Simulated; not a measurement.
HfSi$_{2}$: settings compared

The input file (plane waves):

```yaml
crystal:
  lattice:
    - [3.806054, 0.0, 0.0]
    - [1.903027, -7.520605, 0.0]
    - [0.0, 0.0, -3.777227]
  atoms:
    - { symbol: Si, position: [0.75, 0.5, 0.75] }
    - { symbol: Si, position: [0.25, 0.5, 0.25] }
    - { symbol: Hf, position: [0.106, 0.788, 0.75] }
    - { symbol: Hf, position: [0.894, 0.212, 0.25] }
    - { symbol: Si, position: [0.441, 0.118, 0.75] }
    - { symbol: Si, position: [0.559, 0.882, 0.25] }
  symmetry: { tolerance: 0.0003 }
kpoints:
  mp_grid: { grid: [5, 5, 5], shift: [0, 0, 0] }
magnetization:
  spin_polarized: false
scf:
  occupations: { method: fermi_dirac }
hamiltonian:
  pseudopotentials: { kind: paw }
  xc: pbe
basis:
  ecutwfc: 420
output:
  forces: true
  stress: true
  eigenvalues: true
```

Launch command:

```bash
dft run input.yaml --threads 1 --pin off --max-ram 2560MiB --backend cpu --events-out ev --progress --plain --runs-dir out
```

Origin of the cell: a known structure type with other elements, at an estimated volume, so it need not be a known compound.

The smearing width isn't typed, so it takes its default of 0.1 eV.

Output of this run (shortened):

```
Pseudopotentials: kind: paw
Pseudopotential: Si, paw, valence charge 4, recommended cutoff 420 eV (normal), Si.paw
Pseudopotential: Hf, paw, valence charge 26, recommended cutoff 420 eV (normal), Hf.paw
Functional definition: PBE
  exchange = pbe_x(kappa = kappa, mu = beta*pi^2/3)
  correlation = pbe_c(beta = beta)
Crystal: 6 atoms, lattice volume = 108.119 Å³
Basis set: ecut = 420 eV, 2095 PW (Γ), exchange–correlation on 54×108×54 points (8 copies of the dense FFT grid, shifted against one another)
Bands: 41, of which v1, the nominal top of the filled ones, is band 34 counted from 1 (33 counted from 0)
Symmetry: 8 space group operations
Space group: Cmcm (ITA 63), of the structure as read, at distance tolerance 1.4e-3 Å
k-points: 27 of 125
[… 4 lines left out …]
Initial density: superposition of atomic densities (neutral atoms: chi_scale 0, normalization atom), corrected by the library's trained network
Functional: x = pbe(κ = 0.804, μ = 0.219515), c = pbe(β = 0.066725)
SCF iter   1: F=—  HF=-33988.972561 eV  Δρ=2.49e-3  dr2=1.87e-2
SCF iter   2: F=—  HF=-33988.973366 eV  Δρ=1.45e-3  dr2=7.34e-3
SCF iter   3: F=—  HF=-33988.973604 eV  Δρ=4.12e-4  dr2=5.15e-4
SCF iter   4: F=—  HF=-33988.973180 eV  Δρ=2.47e-4  dr2=1.75e-4
SCF iter   5: F=—  HF=-33988.973145 eV  Δρ=5.97e-5  dr2=1.22e-5
SCF iter   6: F=—  HF=-33988.973102 eV  Δρ=3.18e-5  dr2=1.66e-6
SCF iter   7: F=-33988.973102 eV  HF=-33988.973102 eV  Δρ=7.28e-6  dr2=8.53e-8
SCF 1 converged in 7 iterations: F = -33988.973102 eV  dr2 = 8.53e-8
SCF converged after 7 iterations
Free energy (F): -33988.973102 eV
Harris-Foulkes:  -33988.973102 eV  (|F-HF|=4.16e-8)
Internal energy: -33988.912915 eV  (E = F + TS)
E sigma→0 (E₀):  -33988.943008 eV
Entropy (-TS):   -0.060188 eV (-10.031 meV/atom)
Fermi energy:    13.815563 eV
--- Per-component energies (eV) ---
  E_band       = -136.546060
  E_kinetic    = 1001.125989
  E_local      = -13524.042220  (includes V_loc(G=0)·N_el)
  E_nonlocal   = -2389.090014
  E_hartree    = 6324.593136
  E_xc         = -819.462624
  E_vxc        = -718.081394  (∫ρ·V_xc dr)
  E_paw        = -15901.928831  (= ΣΔE_a)
  E_vpaw       = 2844.372820  (= ΣTr[D̂ρ^β])
  E_aug_tail   = 0.000023  (compensation charges beyond the density's cutoff)
  E_ewald      = -8680.108373
  E_smearing   = -0.060188  (= −TS)
  Σ components = -33988.973102   (vs F -33988.973102, Δ=0.00e0)
--- Forces (eV/Å), atoms counted from 1 ---
  atom   1  Si     0.000000    -0.020992    -0.000000
  atom   2  Si     0.000000     0.020992     0.000000
  atom   3  Hf     0.000000    -0.010109    -0.000000
  atom   4  Hf     0.000000     0.010109     0.000000
  atom   5  Si     0.000000     0.601891     0.000000
  atom   6  Si     0.000000    -0.601891    -0.000000
  max |Σ_I F_I| component: 1.11e-16 eV/Å
--- Stress (GPa, compression-positive) ---
       -9.245944       0.000000       0.000000
        0.000000      -9.789641      -0.000000
        0.000000      -0.000000     -11.602418
  P = ⅓ Tr σ = -10.2127 GPa (-102.127 kbar)
```

The same input was run again with these changes:

1. `crystal.symmetry` { tolerance: 0.0003 } → { detect: false }
2. `scf.occupations.method` fermi_dirac → tetrahedron; `kpoints.mp_grid.grid` [5, 5, 5] → [2, 2, 2]
3. `scf.occupations.method` fermi_dirac → methfessel_paxton; `scf.occupations.width` default → 0.025
4. `magnetization` { spin_polarized: false } → { spin_polarized: true, initial_magnetization: 1 }; `scf.max_iter` default → 75; typed moments: none

```
 run        end  SCF iterations  P (GPa)  max force component (eV/Å)  gap on mesh (eV)  moment (μB)  ΔE(σ→0) (meV/atom)
base  converged               7   -10.21                       0.602              none            –                   0
   1  converged               7   -10.21                       0.602              none            –                0.00
   2  converged               8    -8.83                       1.003              none            –              242.90
   3  converged               7   -10.20                       0.597              none            –                0.85
   4  converged              11   -10.21                       0.602              none         0.00                0.00
```

Energies are compared only where functional, datasets, charge and starting cell are the same.

Not properties of the system: run 2 (too coarse or loose: `kpoints.mp_grid.grid` = [2, 2, 2]).

Caveats of the base run: no moments, though an odd count or open d shells may carry them; no spin-orbit coupling, though heavy elements are present; the k mesh is coarse if the cell is a metal.

Run 2: forces and stress under tetrahedra may miss the slope of the energy.
Run 4: a starting moment was lost.

The base run took 10 s on 1 thread of AMD EPYC 7R43 64-Core Processor (Zen 3) (shared host), peak memory 0.46 GiB, from the program's own first density.
